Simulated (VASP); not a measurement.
Crystal: HgS.

```
CELL_PARAMETERS angstrom
3.02429 0.00000 0.00000
0.00000 3.02429 0.00000
0.00000 0.00000 3.02429
ATOMIC_POSITIONS crystal
Hg 0.00000 0.00000 0.00000
S 0.50000 0.50000 0.50000
```

The cell was built by a generator and needn't be a form met in nature.

```yaml
Program: VASP 6.6.1
Task: relaxation of cell and atoms
Functional: PBE
Potentials_or_basis: VASP PAW PBE potentials, release 64 (Hg, S)
Cutoff: 600 eV
k_mesh: 8 × 8 × 8
Occupations: fermi-dirac, width 0.02 eV
Spin: no spin polarisation
```

At the start: pressure 73.8 GPa; volume 13.83 Å³/atom.

Problem. How do energy, volume and symmetry change on relaxing?

Solution. Over 22 steps the energy falls by 1061.0 meV/atom and the volume is 20.87 Å³/atom (+50.9 %); space group Pm-3m (No. 221, to 0.05 Å).

Step by step:
| step | energy change (eV) | largest force (eV/Å) | pressure (GPa) | volume (Å³) |
| --- | --- | --- | --- | --- |
| 1 | 0.0000 | 0.0000 | 73.76 | 27.66 |
| 2 | -1.3271 | 0.0000 | -8.19 | 61.78 |
| 3 | -2.1217 | 0.0000 | -0.35 | 41.97 |
| 4 | -2.1219 | 0.0000 | 0.12 | 41.65 |
| 5 | -2.1219 | 0.0000 | 0.12 | 41.65 |
| 6 | -2.1219 | 0.0000 | 0.13 | 41.65 |
| 7 | -2.1219 | 0.0000 | 0.12 | 41.65 |
| 8 | -2.1219 | 0.0000 | 0.12 | 41.65 |
| 9 | -2.1219 | 0.0000 | 0.12 | 41.65 |
| 10 | -2.1219 | 0.0000 | 0.12 | 41.65 |
| 11 | -2.1219 | 0.0000 | 0.12 | 41.65 |
| 12 | -2.1219 | 0.0000 | 0.12 | 41.65 |
| 13 | -2.1219 | 0.0000 | 0.12 | 41.65 |
| 14 | -2.1219 | 0.0000 | 0.12 | 41.65 |
| 15 | -2.1219 | 0.0000 | 0.12 | 41.65 |
| 16 | -2.1219 | 0.0000 | 0.13 | 41.65 |
| 17 | -2.1219 | 0.0000 | 0.12 | 41.65 |
| 18 | -2.1219 | 0.0000 | 0.11 | 41.66 |
| 19 | -2.1219 | 0.0000 | 0.10 | 41.66 |
| 20 | -2.1219 | 0.0000 | 0.08 | 41.67 |
| 21 | -2.1219 | 0.0000 | 0.05 | 41.70 |
| 22 | -2.1219 | 0.0000 | -0.02 | 41.74 |

Final structure:
```
Hg S
1.0
     3.46895    0.00000    0.00000
     0.00000    3.46895    0.00000
     0.00000    0.00000    3.46895
Hg S
1 1
Direct
  0.00000 0.00000 0.00000
  0.50000 0.50000 0.50000
```

Caveat: the volume moved by over 15 % at a fixed basis, so the end points are rough.

Cost: the PBE cell relaxation behind this (2 atoms in its input) took 69 s on one MPI rank of Intel Xeon Platinum 8259CL (Skylake/Cascade Lake). Command: `mpirun -np 1 vasp_std > vasp.out`. The host was shared, so the time is rough.
